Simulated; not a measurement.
# The perfect armchair SiC nanoribbon (N = 10, H edges)

Wanted: the relaxed geometry and the bands of the armchair SiC nanoribbon (N = 10, H edges).

Method: DFT PBE, plane waves, PAW; relaxation of a wire's period, in the first sound run; inputs show where later runs differ.

### 1. The starting structure

The cell holds 24 atoms: 10 Si, 10 C and 4 H. Its edges and angles: a = 23.411 Å, b = 7.000 Å, c = 5.370 Å, α = 90.0°, β = 90.0°, γ = 90.0°. Vacuum lies along a and b. The structure's axis is c.

### 2. Relaxation of atoms and period

Band widths follow the bond lengths, so the wire is relaxed first. The atoms and the third cell vector are free; the box across stays fixed as vacuum. A Fermi-Dirac smearing is set since the result may be a metal. The pressure printed is a third of the stress's trace over the whole box, vacuum included; only the stress along the axis is relaxed.

File input.yaml:

```yaml
crystal:
  lattice:
    - [23.411, 0.0, 0.0]
    - [0.0, 7.0, 0.0]
    - [0.0, 0.0, 5.37]
  atoms:
    - { symbol: Si, position: [0.202031356, 0.5, 0.0] }
    - { symbol: Si, position: [0.334463586, 0.5, 0.0] }
    - { symbol: Si, position: [0.466895817, 0.5, 0.0] }
    - { symbol: Si, position: [0.599328047, 0.5, 0.0] }
    - { symbol: Si, position: [0.731760277, 0.5, 0.0] }
    - { symbol: C, position: [0.202031356, 0.5, 0.333333333] }
    - { symbol: C, position: [0.334463586, 0.5, 0.333333333] }
    - { symbol: C, position: [0.466895817, 0.5, 0.333333333] }
    - { symbol: C, position: [0.599328047, 0.5, 0.333333333] }
    - { symbol: C, position: [0.731760277, 0.5, 0.333333333] }
    - { symbol: H, position: [0.850505378, 0.5, 0.367783985] }
    - { symbol: H, position: [0.162449656, 0.5, 0.432960894] }
    - { symbol: Si, position: [0.268247471, 0.5, 0.5] }
    - { symbol: Si, position: [0.400679701, 0.5, 0.5] }
    - { symbol: Si, position: [0.533111932, 0.5, 0.5] }
    - { symbol: Si, position: [0.665544162, 0.5, 0.5] }
    - { symbol: Si, position: [0.797976393, 0.5, 0.5] }
    - { symbol: C, position: [0.268247471, 0.5, 0.833333333] }
    - { symbol: C, position: [0.400679701, 0.5, 0.833333333] }
    - { symbol: C, position: [0.533111932, 0.5, 0.833333333] }
    - { symbol: C, position: [0.665544162, 0.5, 0.833333333] }
    - { symbol: C, position: [0.797976393, 0.5, 0.833333333] }
    - { symbol: H, position: [0.149502371, 0.5, 0.867783985] }
    - { symbol: H, position: [0.837558093, 0.5, 0.932960894] }
kpoints:
  mp_grid: { grid: [1, 1, 15] }
scf:
  occupations: { method: fermi_dirac, width: 0.05 }
hamiltonian:
  xc: pbe
relax:
  cell: { fix: [a, b, alpha, beta, gamma] }
  max_steps: 45
  f_tol: 0.03
```

Command:

```bash
$ dft run input.yaml --threads 4 --pin off --max-ram 16384MiB --backend cpu --events-out ev --progress --plain --runs-dir out
```

Numbers of over 12 decimals in the logs are rounded to 6 here.

The log of the run:

```text
Engine: dft, aarch64-unknown-linux-gnu
Pseudopotentials: kind: paw
Pseudopotential: Si, paw, valence charge 4, recommended cutoff 420 eV (normal), Si.paw
Pseudopotential: C, paw, valence charge 4, recommended cutoff 420 eV (normal), C.paw
Pseudopotential: H, paw, valence charge 1, recommended cutoff 420 eV (normal), H.paw
Functional definition: PBE
  parameter kappa = 0.804
  parameter beta = 0.066725
  exchange = pbe_x(kappa = kappa, mu = beta*pi^2/3)
  correlation = pbe_c(beta = beta)
Crystal: 24 atoms, lattice volume = 880.019 Å³
Basis set: ecut = 420 eV, 17181 PW (Γ), exchange–correlation on 320×96×72 points (8 copies of the dense FFT grid, shifted against one another)
Bands: 66, of which v1, the nominal top of the filled ones, is band 42 counted from 1 (41 counted from 0)
Symmetry: 4 space group operations
Space group: Pmc21 (ITA 26), of the structure as read, at distance tolerance 9.6e-5 Å
k-points: 8 of 15 (time reversal used)
Non-local potential: Si, projectors of the file, l = 0: 2, l = 1: 2, l = 2: 2
Non-local potential: C, projectors of the file, l = 0: 2, l = 1: 2, l = 2: 1
Non-local potential: H, projectors of the file, l = 0: 2, l = 1: 1
PAW form: soft (Blöchl's): semilocal exchange-correlation on the pseudo side does not see the compensation charge
PAW one-centre angular grid: Si, 110 points (default); XC on 64 Gauss nodes
PAW one-centre angular grid: C, 110 points (default); XC on 64 Gauss nodes
PAW one-centre angular grid: H, 110 points (default); XC on 64 Gauss nodes
Initial density: superposition of atomic densities (neutral atoms: chi_scale 0, normalization atom), corrected by the library's trained network
Initial wavefunctions: pseudopotential atomic-orbital guess
Functional: x = pbe(κ = 0.804, μ = 0.219515), c = pbe(β = 0.066725)
SCF iter   1: F=—  HF=-8923.661182 eV  |F-HF|=—  |Δ(HF+E_count)|=         —  Δρ=1.86e-3  dr2=5.37e-2  ethr=1.77e-3  ⟨swp⟩=9.6  Hψ=3269  notcnv=0  defer=49
preconditioner: auto → Resta (q_TF=auto, 1.844 Å⁻¹)  ε∞=2.3  [insulator: Δε(μ)=2.291 eV  Ē_g=10.075 eV  σ=0.050 eV  W_gap=1.00  n_scr=102 (ndim 8)  ℏωp=11.5 eV  f_vac=0.525  D(μ)=0.00/eV (n_scr^D=0)  ε∞_Penn≈2.3  vacuum switching on, ρ_ref=7.4e-3 e/Å³]
SCF iter   2: F=—  HF=-8923.672335 eV  |F-HF|=—  |Δ(HF+E_count)|=   1.12e-2  Δρ=1.03e-3  dr2=1.33e-2  ethr=6.39e-5  ⟨swp⟩=2.5  Hψ=933  notcnv=0  defer=122
SCF iter   3: F=—  HF=-8923.678805 eV  |F-HF|=—  |Δ(HF+E_count)|=   6.47e-3  Δρ=4.16e-4  dr2=4.51e-3  ethr=1.58e-5  ⟨swp⟩=2.4  Hψ=727  notcnv=0  defer=122
SCF iter   4: F=—  HF=-8923.679096 eV  |F-HF|=—  |Δ(HF+E_count)|=   2.91e-4  Δρ=1.26e-4  dr2=2.69e-4  ethr=5.37e-6  ⟨swp⟩=2.2  Hψ=689  notcnv=0  defer=122
SCF iter   5: F=—  HF=-8923.679109 eV  |F-HF|=—  |Δ(HF+E_count)|=   1.33e-5  Δρ=6.11e-5  dr2=4.81e-5  ethr=3.20e-7  ⟨swp⟩=2.1  Hψ=688  notcnv=0  defer=122
SCF iter   6: F=—  HF=-8923.680108 eV  |F-HF|=—  |Δ(HF+E_count)|=   9.99e-4  Δρ=2.47e-5  dr2=1.02e-5  ethr=5.73e-8  ⟨swp⟩=2.0  Hψ=797  notcnv=0  defer=130
SCF iter   7: F=—  HF=-8923.680110 eV  |F-HF|=—  |Δ(HF+E_count)|=   2.05e-6  Δρ=6.24e-6  dr2=4.78e-7  ethr=1.22e-8  ⟨swp⟩=2.0  Hψ=606  notcnv=0  defer=130
SCF iter   8: F=-8923.680110 eV  HF=-8923.680110 eV  |F-HF|=2.50e-8  |Δ(HF+E_count)|=   1.90e-7  Δρ=2.69e-6  dr2=5.62e-8  ethr=1.19e-10  ⟨swp⟩=5.0  Hψ=1819  notcnv=0
SCF 1 converged in 8 iterations: F = -8923.680110 eV  dr2 = 5.62e-8
  greatest PAW one-centre occupation: 0.652 electrons in one spin orbital (limit 2), on the C atom at site 21 (counted from 0), in its partial waves of l = 0
relax step   1: F+E_penalty+E_count = -8923.68011027 eV  Δ(F+E_penalty+E_count) = +0.000e0 eV  max|allowed force component| = 1.891e0 eV/Å  Δτ_max = 0.0000 Å  P = +0.038 GPa  Ω = 880.019 Å³  fix = [a, b, alpha, beta, gamma]  reactions: a +0.123, b +0.364 GPa  (8 SCF iters, dr2 threshold 1.00e-7 eV, accepted)
Crystal: 24 atoms, lattice volume = 881.551 Å³
Basis set: ecut = 420 eV, 17189 PW (Γ), exchange–correlation on 320×96×72 points (8 copies of the dense FFT grid, shifted against one another)
Initial density: handed on by an earlier stage of this run
Initial wavefunctions: those handed on with the density
iter 1 solved again at ethr=3.44e-5 eV; its pass at ethr=3.10e-3 eV (dr2=2.89e-2 eV) is discarded
SCF iter   1: F=—  HF=-8923.856811 eV  |F-HF|=—  |Δ(HF+E_count)|=         —  Δρ=2.20e-3  dr2=2.93e-2  ethr=3.44e-5  ⟨swp⟩=5.5  Hψ=2499  notcnv=0  defer=1
preconditioner: auto → Resta (q_TF=auto, 1.844 Å⁻¹)  ε∞=2.3  [insulator: Δε(μ)=2.330 eV  Ē_g=10.058 eV  σ=0.050 eV  W_gap=1.00  n_scr=102 (ndim 8)  ℏωp=11.5 eV  f_vac=0.529  D(μ)=0.00/eV (n_scr^D=0)  ε∞_Penn≈2.3  vacuum switching on, ρ_ref=7.3e-3 e/Å³]
SCF iter   2: F=—  HF=-8923.851114 eV  |F-HF|=—  |Δ(HF+E_count)|=   5.70e-3  Δρ=9.93e-4  dr2=5.75e-3  ethr=3.44e-5  ⟨swp⟩=2.6  Hψ=798  notcnv=0  defer=1
SCF iter   3: F=—  HF=-8923.850504 eV  |F-HF|=—  |Δ(HF+E_count)|=   6.10e-4  Δρ=3.46e-4  dr2=1.12e-3  ethr=6.85e-6  ⟨swp⟩=2.0  Hψ=739  notcnv=0  defer=1
SCF iter   4: F=—  HF=-8923.851321 eV  |F-HF|=—  |Δ(HF+E_count)|=   8.16e-4  Δρ=7.47e-5  dr2=5.50e-5  ethr=1.33e-6  ⟨swp⟩=2.0  Hψ=818  notcnv=0  defer=1
SCF iter   5: F=—  HF=-8923.851326 eV  |F-HF|=—  |Δ(HF+E_count)|=   5.68e-6  Δρ=2.67e-5  dr2=1.21e-5  ethr=6.55e-8  ⟨swp⟩=2.0  Hψ=817  notcnv=0  defer=1
SCF iter   6: F=-8923.851326 eV  HF=-8923.851326 eV  |F-HF|=1.13e-7  |Δ(HF+E_count)|=   5.53e-7  Δρ=9.61e-6  dr2=1.15e-6  ethr=2.86e-9  ⟨swp⟩=3.4  Hψ=1908  notcnv=0
SCF 2 converged in 6 iterations: F = -8923.851326 eV  dr2 = 1.15e-6
relax step   2: F+E_penalty+E_count = -8923.85132573 eV  Δ(F+E_penalty+E_count) = -1.712e-1 eV  max|allowed force component| = 7.797e-1 eV/Å  Δτ_max = 0.0515 Å  P = +0.026 GPa  Ω = 881.551 Å³  energy of the carried Pulay correction = -6.973e-4 eV  fix = [a, b, alpha, beta, gamma]  reactions: a +0.027, b +0.358 GPa  (6 SCF iters, dr2 threshold 2.40e-6 eV, accepted)
Crystal: 24 atoms, lattice volume = 881.436 Å³
iter 1 solved again at ethr=1.90e-5 eV; its pass at ethr=3.10e-3 eV (dr2=1.59e-2 eV) is discarded
SCF iter   1: F=—  HF=-8923.886670 eV  |F-HF|=—  |Δ(HF+E_count)|=         —  Δρ=1.46e-3  dr2=1.62e-2  ethr=1.90e-5  ⟨swp⟩=3.6  Hψ=2129  notcnv=0
preconditioner: auto → Resta (q_TF=auto, 1.844 Å⁻¹)  ε∞=2.3  [insulator: Δε(μ)=2.382 eV  Ē_g=10.079 eV  σ=0.050 eV  W_gap=1.00  n_scr=102 (ndim 8)  ℏωp=11.5 eV  f_vac=0.529  D(μ)=0.00/eV (n_scr^D=0)  ε∞_Penn≈2.3  vacuum switching on, ρ_ref=7.4e-3 e/Å³]
SCF iter   2: F=—  HF=-8923.883066 eV  |F-HF|=—  |Δ(HF+E_count)|=   3.60e-3  Δρ=5.77e-4  dr2=2.31e-3  ethr=1.90e-5  ⟨swp⟩=2.0  Hψ=797  notcnv=0
[...]
SCF 3 converged in 6 iterations: F = -8923.883797 eV  dr2 = 4.42e-7
  greatest PAW one-centre occupation: 0.654 electrons in one spin orbital (limit 2), on the C atom at site 21 (counted from 0), in its partial waves of l = 0
relax step   3: F+E_penalty+E_count = -8923.88379677 eV  Δ(F+E_penalty+E_count) = -3.247e-2 eV  max|allowed force component| = 6.198e-2 eV/Å  Δτ_max = 0.0267 Å  P = +0.145 GPa  Ω = 881.436 Å³  energy of the carried Pulay correction = -6.449e-4 eV  fix = [a, b, alpha, beta, gamma]  reactions: a +0.029, b +0.355 GPa  (6 SCF iters, dr2 threshold 2.40e-6 eV, accepted)
[...]
relax step   4: F+E_penalty+E_count = -8923.88409034 eV  Δ(F+E_penalty+E_count) = -2.936e-4 eV  max|allowed force component| = 2.164e-2 eV/Å  Δτ_max = 0.0071 Å  P = +0.110 GPa  Ω = 881.566 Å³  energy of the carried Pulay correction = -7.042e-4 eV  fix = [a, b, alpha, beta, gamma]  reactions: a -0.019, b +0.355 GPa  (5 SCF iters, dr2 threshold 2.40e-7 eV, accepted)
Initial wavefunctions: pseudopotential atomic-orbital guess (no wavefunctions were taken with the density)
iter 1 solved again at ethr=3.22e-7 eV; its pass at ethr=3.10e-3 eV (dr2=2.70e-4 eV) is discarded
SCF iter   1: F=—  HF=-8923.883426 eV  |F-HF|=—  |Δ(HF+E_count)|=         —  Δρ=1.16e-5  dr2=1.47e-7  ethr=3.22e-7  ⟨swp⟩=7.0  Hψ=5157  notcnv=0  defer=1
eigensolver tolerance schedule: the retry pair's looser diagonalisation over-reported the residual by 1836.41 of it (diagonalisation noise at 0.24 of the residual, at the tolerance the schedule requests for it); recorded, not acted on — ethr = c·dr2/N_el stays at c = 1.0e-1
preconditioner: auto → Resta (q_TF=auto, 1.844 Å⁻¹)  ε∞=2.3  [insulator: Δε(μ)=2.367 eV  Ē_g=10.071 eV  σ=0.050 eV  W_gap=1.00  n_scr=102 (ndim 8)  ℏωp=11.5 eV  f_vac=0.529  D(μ)=0.00/eV (n_scr^D=0)  ε∞_Penn≈2.3  vacuum switching on, ρ_ref=7.4e-3 e/Å³]
SCF iter   2: F=—  HF=-8923.884573 eV  |F-HF|=—  |Δ(HF+E_count)|=   1.15e-3  Δρ=6.20e-6  dr2=5.55e-8  ethr=1.75e-10  ⟨swp⟩=3.1  Hψ=1189  notcnv=0  defer=1
SCF iter   3: F=—  HF=-8923.884620 eV  |F-HF|=—  |Δ(HF+E_count)|=   4.66e-5  Δρ=2.95e-6  dr2=1.17e-8  ethr=6.61e-11  ⟨swp⟩=2.0  Hψ=768  notcnv=0  defer=1
SCF iter   4: F=—  HF=-8923.884634 eV  |F-HF|=—  |Δ(HF+E_count)|=   1.43e-5  Δρ=8.92e-7  dr2=1.89e-9  ethr=1.39e-11  ⟨swp⟩=2.4  Hψ=844  notcnv=0  defer=1
SCF iter   5: F=—  HF=-8923.884635 eV  |F-HF|=—  |Δ(HF+E_count)|=   1.22e-6  Δρ=1.98e-7  dr2=3.04e-10  ethr=2.25e-12  ⟨swp⟩=3.0  Hψ=1001  notcnv=0  defer=1
SCF iter   6: F=-8923.884636 eV  HF=-8923.884636 eV  |F-HF|=1.29e-8  |Δ(HF+E_count)|=   7.62e-8  Δρ=1.36e-7  dr2=1.07e-10  ethr=1.00e-12  ⟨swp⟩=5.0  Hψ=1692  notcnv=0
SCF 5 converged in 6 iterations: F = -8923.884636 eV  dr2 = 1.07e-10
relax step   5: F+E_penalty+E_count = -8923.88463558 eV  Δ(F+E_penalty+E_count) = -5.452e-4 eV  max|allowed force component| = 2.157e-2 eV/Å  Δτ_max = 0.0000 Å  P = +0.110 GPa  Ω = 881.566 Å³  fix = [a, b, alpha, beta, gamma]  reactions: a -0.020, b +0.355 GPa  stress off target by 3.92e-3 GPa on what of the cell is left free  SCF on the basis re-selected at this cell (its energy is not comparable with the rows above)  (6 SCF iters)
basis re-selected at this cell: Δ(F+E_penalty+E_count) = -5.452e-4 eV, ΔP = +0.000 GPa vs the last step (what re-selecting the basis moved, of the pressure what is left beyond the Pulay correction that the steps carried, after the strain that the cell walked since its last selection, with what the two solves' SCF thresholds leave and, on support functions, any second-order correction that the steps lacked; it is no m [...]
SCF converged after 6 iterations
Free energy (F): -8923.884636 eV
Harris-Foulkes:  -8923.884636 eV  (|F-HF|=1.29e-8)
Internal energy: -8923.884636 eV  (E = F + TS)
E sigma→0 (E₀):  -8923.884636 eV
Fermi energy:    -0.217279 eV
--- Per-component energies (eV) ---
  E_band       = -588.566506
  E_kinetic    = 1366.309032
  E_local      = -11742.709495  (includes V_loc(G=0)·N_el)
  E_nonlocal   = 534.344088
  E_hartree    = 5227.570755
  E_xc         = -1068.091682
  E_vxc        = -1107.523584  (∫ρ·V_xc dr)
  E_paw        = -6122.701731  (= ΣΔE_a)
  E_vpaw       = -94.123441  (= ΣTr[D̂ρ^β])
  E_aug_tail   = -0.005019  (compensation charges beyond the density's cutoff)
  E_ewald      = 2881.399416
  E_smearing   = -0.000000  (= −TS)
  E_closure    = -0.000000  (closes the sum)
  Σ components = -8923.884636   (vs F -8923.884636, Δ=0.00e0)
--- Forces (eV/Å), atoms counted from 1 ---
  atom   1  Si     0.00675130    -0.00000000    -0.00143184
  atom   2  Si     0.00587291    -0.00000000    -0.00000893
  atom   3  Si     0.00061644    -0.00000000    -0.00124231
  atom   4  Si     0.00177243    -0.00000000    -0.00195297
  atom   5  Si     0.00257154    -0.00000000     0.00284427
  atom   6  C     -0.02100295     0.00000000    -0.01606166
  atom   7  C     -0.00198730     0.00000000    -0.00063978
  atom   8  C     -0.00018762     0.00000000     0.00157285
  atom   9  C      0.00057879    -0.00000000     0.00167398
  atom  10  C      0.01222001    -0.00000000    -0.00264758
  atom  11  H     -0.02156672     0.00000000     0.01079654
  atom  12  H      0.00588072    -0.00000000     0.00709754
  atom  13  Si    -0.00257154     0.00000000     0.00284427
  atom  14  Si    -0.00177243     0.00000000    -0.00195297
  atom  15  Si    -0.00061644     0.00000000    -0.00124231
  atom  16  Si    -0.00587291     0.00000000    -0.00000893
  atom  17  Si    -0.00675130     0.00000000    -0.00143184
  atom  18  C     -0.01222001     0.00000000    -0.00264758
  atom  19  C     -0.00057879     0.00000000     0.00167398
  atom  20  C      0.00018762    -0.00000000     0.00157285
  atom  21  C      0.00198730    -0.00000000    -0.00063978
  atom  22  C      0.02100295    -0.00000000    -0.01606166
  atom  23  H      0.02156672    -0.00000000     0.01079654
  atom  24  H     -0.00588072     0.00000000     0.00709754
  max |Σ_I F_I| component: 2.08e-7 eV/Å
--- Stress (GPa, compression-positive) ---
       -0.020111      -0.000000       0.000000
       -0.000000       0.355430       0.000000
        0.000000       0.000000      -0.003922
  P = ⅓ Tr σ = 0.1105 GPa (1.105 kbar)
--- Relaxed structure (4 steps of the walk, 4 accepted, 1 SCFs on fresh bases) ---
  F+E_penalty+E_count = -8923.88463558 eV   max|allowed force component| = 2.157e-2 eV/Å   (the final SCF, on the basis selected at the relaxed cell)
  cell:  # Å, volume = 881.5663 Å³
    - [23.411, 0, 0]
    - [0, 7.0, 0]
    - [0, 0, 5.379439]
  atoms:
    - { symbol: Si, position: [0.204799, 0.5, 0.00764181] }
    - { symbol: Si, position: [0.335180, 0.5, 0.000557887] }
    - { symbol: Si, position: [0.467096, 0.5, -0.000265679] }
    - { symbol: Si, position: [0.599226, 0.5, -0.000172443] }
    - { symbol: Si, position: [0.731701, 0.5, -3.827199604160514e-5] }
    - { symbol: C, position: [0.203094, 0.5, 0.331722] }
    - { symbol: C, position: [0.334574, 0.5, 0.333166] }
    - { symbol: C, position: [0.466832, 0.5, 0.332640] }
    - { symbol: C, position: [0.598909, 0.5, 0.332609] }
    - { symbol: C, position: [0.730874, 0.5, 0.332976] }
    - { symbol: H, position: [0.850466, 0.5, 0.369114] }
    - { symbol: H, position: [0.162026, 0.5, 0.427461] }
    - { symbol: Si, position: [0.268299, 0.5, 0.499962] }
    - { symbol: Si, position: [0.400774, 0.5, 0.499828] }
    - { symbol: Si, position: [0.532904, 0.5, 0.499734] }
    - { symbol: Si, position: [0.664820, 0.5, 0.500558] }
    - { symbol: Si, position: [0.795201, 0.5, 0.507642] }
    - { symbol: C, position: [0.269126, 0.5, 0.832976] }
    - { symbol: C, position: [0.401091, 0.5, 0.832609] }
    - { symbol: C, position: [0.533168, 0.5, 0.832640] }
    - { symbol: C, position: [0.665426, 0.5, 0.833166] }
    - { symbol: C, position: [0.796906, 0.5, 0.831722] }
    - { symbol: H, position: [0.149534, 0.5, 0.869114] }
    - { symbol: H, position: [0.837974, 0.5, 0.927461] }
```

The job ended after 54 s (4 threads of Arm Neoverse V1, shared host; peak memory 1.5 GiB).

The steps of the relaxation:

```csv
step,energy less that of the first step (eV),largest force component (eV/Å),pressure (GPa),volume (Å³)
1,0.0000,1.8906,0.04,880.02
2,-0.1712,0.7797,0.03,881.55
3,-0.2037,0.0620,0.15,881.44
4,-0.2040,0.0216,0.11,881.57
5*,-0.2045,0.0216,0.11,881.57
```

Relaxation steps marked * repeat the geometry before them on a plane-wave basis chosen anew for their cell, so energy and pressure can jump there.

The run keeps the 4 symmetry operations that it works with, so distortions that break them were not tested.

| cell as run | before | after | change |
| --- | --- | --- | --- |
| c (Å) | 5.370 | 5.379 | +0.2 % |

The atoms that moved most (Å, along periodic axes as changes of fractional coordinates times the final cell, across vacuum about the mean position):

```csv
atom,dx,dy,dz,length
Si17,-0.065,0.000,0.041,0.077
Si1,0.065,0.000,0.041,0.077
H12,-0.010,0.000,-0.030,0.031
H24,0.010,0.000,-0.030,0.031
C22,-0.025,0.000,-0.009,0.026
C6,0.025,0.000,-0.009,0.026
C18,0.021,0.000,-0.002,0.021
C10,-0.021,0.000,-0.002,0.021
```

The relaxed structure:

```cif
data_structure
_symmetry_space_group_name_H-M 'P 1'
_symmetry_Int_Tables_number 1
_cell_length_a 23.4110
_cell_length_b 7.0000
_cell_length_c 5.3794
_cell_angle_alpha 90.000
_cell_angle_beta 90.000
_cell_angle_gamma 90.000
_cell_volume 881.57
loop_
_atom_site_label
_atom_site_type_symbol
_atom_site_fract_x
_atom_site_fract_y
_atom_site_fract_z
_atom_site_occupancy
Si1 Si 0.20480 0.50000 0.00764 1
Si2 Si 0.33518 0.50000 0.00056 1
Si3 Si 0.46710 0.50000 0.99973 1
Si4 Si 0.59923 0.50000 0.99983 1
Si5 Si 0.73170 0.50000 0.99996 1
C6 C 0.20309 0.50000 0.33172 1
C7 C 0.33457 0.50000 0.33317 1
C8 C 0.46683 0.50000 0.33264 1
C9 C 0.59891 0.50000 0.33261 1
C10 C 0.73087 0.50000 0.33298 1
H11 H 0.85047 0.50000 0.36911 1
H12 H 0.16203 0.50000 0.42746 1
Si13 Si 0.26830 0.50000 0.49996 1
Si14 Si 0.40077 0.50000 0.49983 1
Si15 Si 0.53290 0.50000 0.49973 1
Si16 Si 0.66482 0.50000 0.50056 1
Si17 Si 0.79520 0.50000 0.50764 1
C18 C 0.26913 0.50000 0.83298 1
C19 C 0.40109 0.50000 0.83261 1
C20 C 0.53317 0.50000 0.83264 1
C21 C 0.66543 0.50000 0.83317 1
C22 C 0.79691 0.50000 0.83172 1
H23 H 0.14953 0.50000 0.86911 1
H24 H 0.83797 0.50000 0.92746 1
```

This step gave:

| Property | Result |
| --- | --- |
| cell length along the wire | 5.379 Å |

The cell's length comes to 5.379 Å with spin left out.

[end of part 1 of 3]

[Logs are printed without paths, hosts, clocks, repeated set-up lines and the standing remarks that a program may print on its own settings, such as how far it seeks lower states.]

[Hosts, paths, dates, database ids (printed as entryN), source tags and the programs' standing remarks are cut or masked in the printed files.]
